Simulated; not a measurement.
K2CaC2O6: ³⁹K nuclear quadrupole resonance

Cell: a computed structure from the Materials Project (it need not be an observed phase), its atoms then relaxed with PBE in this cell.

Space group R-3m:H (No. 166); a = 5.3911, c = 17.9067 Å, γ = 120.00°.

```csv
site,Wyckoff,site symmetry,x,y,z
K,6c,3m,0.0000,0.0000,0.7899
Ca,3a,-3m,0.0000,0.0000,0.0000
C,6c,3m,0.0000,0.0000,0.4123
O,18h,.m,0.1387,0.8613,0.5871
```

One atom of each set is listed; the run and its k-mesh use a cell of 11 atoms with edges of 6.73, 6.73, 6.73 Å.

Level of theory: DFT, r2SCAN, plane waves and PAW, scalar-relativistic, 500 eV cutoff, Γ-centred 5×5×5 k-points, Fermi–Dirac smearing 0.02 eV.

³⁹K: I = 3/2, Q = 60.30 mb (year-2017 value). Static lattice, zero field.

(1) At which frequencies do the ³⁹K NQR lines lie?

(2) And for ⁴¹K (I = 3/2, Q = 73.40 mb) on K?

## Answers

(1) For I = 3/2 there is one line, ν = (|C_Q|/2)(1 + η²/3)^½.

```tsv
site	atoms	V_zz (10²¹ V/m²)	C_Q (MHz)	η	line frequencies (MHz)
K	2	2.43	3.55	0.00	1.77
```

(2) C_Q scales with Q to 4.32 MHz, with lines at 2.16 MHz.

An axis of threefold or higher order runs through K, so V_zz lies along it and η is zero.

The largest force is 0.5 eV/Å, so the atoms aren't at the calculated equilibrium and relaxing them would move these values.

The run took 29 s of wall time (29 s of CPU time) and 1 GiB at its peak, on 1 thread of Arm Neoverse V1 (aarch64; 8 cores open to the job, memory cap 2.5 GiB, no GPU), a shared host with a load of 0.2 a core.
